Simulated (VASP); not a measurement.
# TaS₂, charged layer: which settings are enough?

TaS₂, sheet, 3 atoms in the cell. SCAN; PAW potentials S, Ta_pv (PBE set). VASP 6.6.1.

Wanted: energies over the neutral cell within 0.003 eV.

Crystal: single layer, 1T (octahedral); k-point spacing in the plane (1/Å): 0.2; In-plane mesh in multiples of three: yes; Starting cell: layer relaxed first with the same functional.

POSCAR of the starting run:
```
TaS2
1.0
    3.3638271894      0.0000000000      0.0000000000
   -1.6819135947      2.9131598000      0.0000000000
    0.0000000000      0.0000000000     17.0269538060
S Ta
2 1
Direct
    1.0000000000      0.0000000000      0.4111128790
    0.3333333334      0.6666666666      0.5888871210
    0.6666666667      0.3333333333      0.5000000111
```

## Vacuum (Å)

| Vacuum (Å) | Energies over the neutral cell, largest deviation (eV) | Time (s) |
|---|---|---|
| 8 | 0.0001 | 305 |
| 11 | 0.0000 | 533 |
| 14 | 0.0000 | 778 |
| 18 (reference) | 0.0000 | 1491 |

## Question

The rows run from the loosest to the tightest. For each series: choose the loosest value from which every tighter one stays within half of the tolerance.

## Answer

- vacuum (Å): 8

## All choices together

| Input | Energies over the neutral cell, largest deviation (eV) | Time (s) |
|---|---|---|
| uniform background, no truncation (naive) | 0.0669 | 714 |
| chosen settings | 0.0001 | 305 |
| reference settings throughout | 0.0000 | 1491 |

The chosen settings stay within the tolerance of the reference run, but the reference itself isn't shown to be converged in: k spacing (1/Å), Smearing SIGMA (eV), Cutoff ENCUT (eV).

Values of the reference run: Energies over the neutral cell: 0.09722, 0.04975, 0 eV over the neutral cell.

## The input

INCAR.step1:
```
PREC = Accurate
ENCUT = 340
EDIFF = 1E-6
ISMEAR = 0
SIGMA = 0.05
LREAL = False
LASPH = True
ALGO = Normal
NELM = 150
LWAVE = False
LCHARG = False
METAGGA = SCAN
LMIXTAU = True
KPAR = 4
KERNEL_TRUNCATION/LTRUNCATE = True
KERNEL_TRUNCATION/IDIMENSIONALITY = 2
KERNEL_TRUNCATION/ISURFACE = 3
KERNEL_TRUNCATION/LCOARSEN = False
```

INCAR.step2, as INCAR.step1 but for:
```
+ NELECT = 22.98
```

INCAR.step3 changes the same tag again: NELECT = 22.99.

KPOINTS:
```
Automatic mesh
0
Gamma
  12 12 1
  0 0 0
```

POSCAR:
```
TaS2
1.0
    3.3638271894      0.0000000000      0.0000000000
   -1.6819135947      2.9131598000      0.0000000000
    0.0000000000      0.0000000000     11.0269538060
S Ta
2 1
Direct
    1.0000000000      0.0000000000      0.3627475067
    0.3333333334      0.6666666666      0.6372524933
    0.6666666667      0.3333333333      0.5000000171
```

Commands (each step's output is kept before the next begins):
```
cat potpaw_PBE.64/S/POTCAR potpaw_PBE.64/Ta_pv/POTCAR > POTCAR
cp INCAR.step1 INCAR
mpirun -np 4 vasp_std > vasp.out
rm WAVECAR CHG
cp INCAR.step2 INCAR
mpirun -np 4 vasp_std > vasp.out
rm WAVECAR CHG
cp INCAR.step3 INCAR
mpirun -np 4 vasp_std > vasp.out
```

Limits: An infinite charged layer has no vacuum level far away: the truncated interaction sets the zero in the layer itself, so the energy per hole falls with the charge and equals the ionisation potential only at small charge.

The chosen input took VASP 6.6.1 305 s on 4 cores (Intel Xeon Platinum 8259CL @ 2.50GHz (Skylake/Cascade Lake)), a shared host.
